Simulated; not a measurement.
BAs as a honeycomb monolayer at its r2SCAN geometry, run at 3 levels of theory. The calculation is non-magnetic, and the structure need not be a phase that has been made.

The LDA input:
```yaml
crystal:
  lattice:
    - [3.3657076161, 0.0, 0.0]
    - [-1.6828538081, 2.9147882972, 0.0]
    - [0.0, 0.0, 24.6]
  atoms:
    - { symbol: B, position: [0.3333333333, 0.6666666667, 0.3333308582] }
    - { symbol: As, position: [0.6666666667, 0.3333333333, 0.3333358084] }
  periodic: [true, true, false]
kpoints:
  mp_grid: { grid: [12, 12, 1] }
  band_path:
    path: [[0.0, 0.0, 0.0], [0.5, 0.0, 0.0], [0.3333333333, 0.3333333333, 0.0]]
    npoints: 1
hamiltonian:
  xc: lda
scf:
  occupations: { method: fixed }
  n_extra_bands: 4
output:
  forces: true
  stress: true
  eigenvalues: true
  write_density: true
  write_potential: true
  elf: true
  volumetric_format: npy
```

Main results, then, where recorded, the levels near the gap in eV from the Fermi energy (columns number the bands from 0), one row a point of the path (Γ, M, K):
```
Crystal: 2 atoms, lattice volume = 241.334 Å³
Symmetry: 12 space group operations
Space group: P-6m2 (ITA 187)
```
```
Basis set: ecut = 420 eV, 4751 PW (Γ)
k-points: 19 of 144 (time reversal used)
SCF 1 converged in 6 iterations: F = -4922.498663 eV  dr2 = 3.85e-9
Free energy (F): -4922.498663 eV
Fermi energy:    -5.135499 eV
--- 2D stress c σ (N/m, compression-positive) ---
       -1.429181       0.000000       0.000000
        0.000000      -1.429181       0.000000
        0.000000       0.000000       0.000000
  P = ½ c Tr σ = -1.4292 N/m
```
```tsv
band_4	band_5	band_6	band_7	band_8	band_9	band_10	band_11
-35.600	-13.898	-3.998	-1.527	-1.527	3.681	3.969	4.841
-35.601	-11.510	-8.193	-3.618	-1.059	1.413	2.519	7.522
-35.603	-11.025	-7.800	-6.084	0.000	0.739	6.292	6.647
```

With LDA the gap is 0.74 eV and direct, at K.

Q: In the first input these blocks are replaced (the band path and keys that only write files left aside):
```yaml
hamiltonian:
  xc: pbe
scf:
  occupations: { method: fermi_dirac, width: 0.02 }
  n_extra_bands: 8
magnetization:
  noncollinear: true
  spin_orbit: true
```
What comes out?

A:
```
Basis set: ecut = 420 eV, 4751 PW (Γ)
k-points: 19 of 144 (time reversal used)
SCF 1 converged in 8 iterations: F = -5011.466959 eV  dr2 = 3.49e-9
Free energy (F): -5011.466959 eV
Fermi energy:    -4.509584 eV
--- 2D stress c σ (N/m, compression-positive) ---
        0.897115       0.000000       0.000000
        0.000000       0.897115       0.000000
        0.000000       0.000000       0.000000
  P = ½ c Tr σ = 0.8971 N/m
```
```tsv
band_8	band_9	band_10	band_11	band_12	band_13	band_14	band_15	band_16	band_17	band_18	band_19	band_20	band_21	band_22	band_23
-35.554	-35.554	-14.278	-14.278	-4.363	-4.363	-1.967	-1.967	-1.822	-1.822	3.231	3.231	3.597	3.597	4.243	4.243
-35.554	-35.554	-11.841	-11.841	-8.642	-8.642	-3.989	-3.989	-1.433	-1.433	1.071	1.071	2.187	2.187	7.133	7.133
-35.555	-35.555	-11.334	-11.334	-8.342	-8.260	-6.490	-6.367	-0.375	-0.373	0.373	0.376	6.040	6.046	6.327	6.330
```
The PBE+SOC gap is direct at K: 0.75 eV. At this geometry PBE+SOC finds +0.90 N/m, compression counted positive: its own equilibrium area is larger.

Q: In the first input these blocks are replaced (the band path and keys that only write files left aside):
```yaml
kpoints:
  mp_grid: { grid: [6, 6, 1] }
hamiltonian:
  xc: hse06
scf:
  occupations: { method: fermi_dirac, width: 0.02 }
  n_extra_bands: 8
magnetization:
  noncollinear: true
  spin_orbit: true
output:
  eigenvalues: true
```
What comes out?

A:
```
Basis set: ecut = 420 eV, 4751 PW (Γ)
k-points: 7 of 36 (time reversal used)
SCF 1 stopped early in 6 iterations: F = -5011.451746 eV  dr2 = 1.77e-6
Exchange kernel: α = 0.2500, screened, ω = 0.2079 Å⁻¹, Wigner–Seitz truncation, v(0) = 1045.5284 eV·Å³, q-mesh 6×6×1
SCF 2 stopped early in 9 iterations: F = -5011.855714 eV  dr2 = 3.78e-6
hybrid outer 1: dexx = +5.437e-3 eV, tail = 4.91e-5 eV
SCF 3 converged in 3 iterations: F = -5011.855914 eV  dr2 = 4.69e-8
hybrid outer 2: dexx = +3.087e-7 eV, tail = 1.18e-7 eV, Δε = 2.62e-3 eV
Free energy (F): -5011.855914 eV
Fermi energy:    -4.611809 eV
```
```tsv
band_8	band_9	band_10	band_11	band_12	band_13	band_14	band_15	band_16	band_17	band_18	band_19	band_20	band_21	band_22	band_23
-39.336	-39.336	-16.059	-16.059	-5.147	-5.147	-2.557	-2.557	-2.401	-2.401	3.479	3.479	4.332	4.332	4.427	4.427
-39.336	-39.336	-13.287	-13.287	-9.938	-9.938	-4.752	-4.752	-1.772	-1.772	1.325	1.325	2.646	2.646	7.502	7.502
-39.337	-39.336	-12.688	-12.687	-9.657	-9.571	-7.451	-7.319	-0.579	-0.577	0.576	0.580	6.407	6.413	7.124	7.126
```
HSE06+SOC gives a direct gap of 1.15 eV at K.

Small level splittings and stresses of the hybrids carry the error of their coarser meshes.

Totals of different functionals, or with and without spin-orbit coupling, can't be compared.

Only the levels marked +SOC include spin-orbit coupling.

The meshes of the hybrids are coarse, so their gaps aren't converged to the digits shown.

For some runs the program warns that the potential is rough where the density is thin, which bears on empty states near the vacuum.

Time and hardware: 6 timed runs behind this (inputs of 2 atoms) took 3.3 to 20 s of wall time each (median 11 s), on 2 threads of AMD EPYC 7R13 (Zen 3), plus one NVIDIA H100 GPU for 4 of the runs. Of these: LDA single point, 3.3 s on 2 threads; PBE band structure, 4 s on 2 threads; r2SCAN relaxation, 15 s on one NVIDIA H100 GPU, with 2 threads; PBE relaxation, 19 s on one NVIDIA H100 GPU, with 2 threads. This isn't a like-for-like benchmark. The hosts were shared, so the times are rough. The program was a development build.
